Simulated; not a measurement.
An ordered 4-atom cell of NaScSe2 on the rocksalt lattice (R-3m) (r2SCAN geometry), in the program:

```
Na Sc Se
1.0
     1.96333    1.13353    6.87932
    -1.96333    1.13353    6.87932
     0.00000   -2.26706    6.87932
Na Sc Se
1 1 2
Direct
  0.00000 0.00000 0.00000
  0.50000 0.50000 0.50000
  0.23988 0.23988 0.23988
  0.76012 0.76012 0.76012
```

G0W0@PBE with 345 empty bands, a screening cutoff of 140 eV and a 4×4×4 mesh (PAW, contour deformation) gives 2.708 eV over the mesh points, from a PBE gap of 1.256 eV; it sums over 371 bands with 337 plane waves in the screening and a wave cutoff of 420 eV. No extrapolation in bands, cutoff or mesh was made for G0W0. (Calculated; spin-unpolarised; the phase may be known or hypothetical.)

Q: Estimate the gap with empty bands 149, screening cutoff 80 eV.

A: 2.611 eV (-0.097 eV), from a Kohn-Sham gap of 1.256 eV.

Q: Estimate the gap with starting point r2SCAN.

A: 2.818 eV (+0.110 eV), from a Kohn-Sham gap of 1.635 eV.

Spin-orbit coupling is left out.

Timing: 3 timed runs behind this (inputs of 4 atoms) needed 98 s to 5.9 min of wall time each, on 2 threads of Intel Xeon Platinum 8259CL (Skylake/Cascade Lake). The hosts were shared, so the times are rough. The program was a development build.
